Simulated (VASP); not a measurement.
MnRh, 2 atoms in the cell. The structure is cubic, space group F-43m (No. 216). Conventional cell: a = 4.504 Å, b = 4.504 Å, c = 4.504 Å, α = 90.00°, β = 90.00°, γ = 90.00°. Around Mn (site symmetry -43m) lie 4 Rh at 1.95 Å. Rh (site symmetry -43m) is surrounded by 4 Mn at 1.95 Å. The cell was built by a generator and needn't be a form met in nature.

```yaml
Program: VASP 6.6.1
Task: relaxation of cell and atoms
Functional: r2SCAN
Potentials_or_basis: VASP PAW PBE potentials, release 64 (Mn_pv, Rh_pv)
Cutoff: 600 eV
k_mesh: 10 × 10 × 10
Occupations: methfessel-paxton, width 0.1 eV
Spin: collinear spin, ferromagnetic start
Starting_moments: "[4.0, 0.6] μB"
Further_INCAR_settings: ALGO = Normal; EDIFF = 1e-06; IBRION = 2; EDIFFG = -0.01; NSW = 40; ISIF = 3
```

Potentials or basis: VASP PAW PBE potentials, release 64 (Mn_pv, Rh_pv).

The run is started by

```sh
$ cat potpaw_PBE.64/Mn_pv/POTCAR potpaw_PBE.64/Rh_pv/POTCAR > POTCAR
$ mpirun -np 1 vasp_std > vasp.out
```

Hardware: 1 thread of Intel(R) Xeon(R) 6975P-C (Granite Rapids) (shared host).

Question: How long does it take, and how much memory?

Answer: It took 37 min on 1 thread of Intel(R) Xeon(R) 6975P-C (Granite Rapids) (shared host), peak memory 0.24 GiB. Counts: scf iterations 296, k points 47, ion steps 23.
